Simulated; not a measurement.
The calculation used DFT PBE, scalar-relativistic, plane waves, PAW. Settings: cutoff 420 eV, Γ-centred meshes spaced at most about 0.3 Å⁻¹ (2π included), Gaussian smearing. No spin polarisation.

Temperature and zero-point effects are left out.

Task: Order these relaxed structures of Be3CdSe4 by energy, lowest first, with the energy over the lowest of them.
A.

```cif
data_structure
_symmetry_space_group_name_H-M 'P-4m2'
_symmetry_Int_Tables_number 115
_cell_length_a 3.7854
_cell_length_b 3.7854
_cell_length_c 11.1659
_cell_angle_alpha 90.000
_cell_angle_beta 90.000
_cell_angle_gamma 90.000
_cell_volume 160.00
loop_
_atom_site_label
_atom_site_type_symbol
_atom_site_symmetry_multiplicity
_atom_site_Wyckoff_symbol
_atom_site_fract_x
_atom_site_fract_y
_atom_site_fract_z
_atom_site_occupancy
Be1 Be 2 f 0.50000 0.50000 0.27363 1
Be2 Be 1 d 0.00000 0.00000 0.50000 1
Cd1 Cd 1 a 0.00000 0.00000 0.00000 1
Se1 Se 2 g 0.50000 0.00000 0.38714 1
Se2 Se 2 g 0.50000 0.00000 0.83627 1
```

B.

```cif
data_structure
_symmetry_space_group_name_H-M 'P-43m'
_symmetry_Int_Tables_number 215
_cell_length_a 5.4448
_cell_length_b 5.4448
_cell_length_c 5.4448
_cell_angle_alpha 90.000
_cell_angle_beta 90.000
_cell_angle_gamma 90.000
_cell_volume 161.42
loop_
_atom_site_label
_atom_site_type_symbol
_atom_site_symmetry_multiplicity
_atom_site_Wyckoff_symbol
_atom_site_fract_x
_atom_site_fract_y
_atom_site_fract_z
_atom_site_occupancy
Be1 Be 3 c 0.50000 0.50000 0.00000 1
Cd1 Cd 1 a 0.00000 0.00000 0.00000 1
Se1 Se 4 e 0.27260 0.27260 0.72740 1
```

Result: A (0 meV/atom), B (34 meV/atom). Forms: A P-4m2; B P-43m. Counting Se atoms around Be and Cd (those within 1.25 times the shortest such distance or 1.15 times the sum of covalent radii): A has Be 4, Cd 4; B has Be 4, Cd 4. Both come from invented guesses. The lowest form computed isn't among them: it has Be and Cd ordered on wurtzite sites, space group Pmn2_1 (No. 31), 19.9 Å³/atom and lies 13 meV/atom below the best shown.

Cells relaxed within their symmetry can be saddle points. Some candidate types were left out of the draw beforehand, so a known form may be missing.
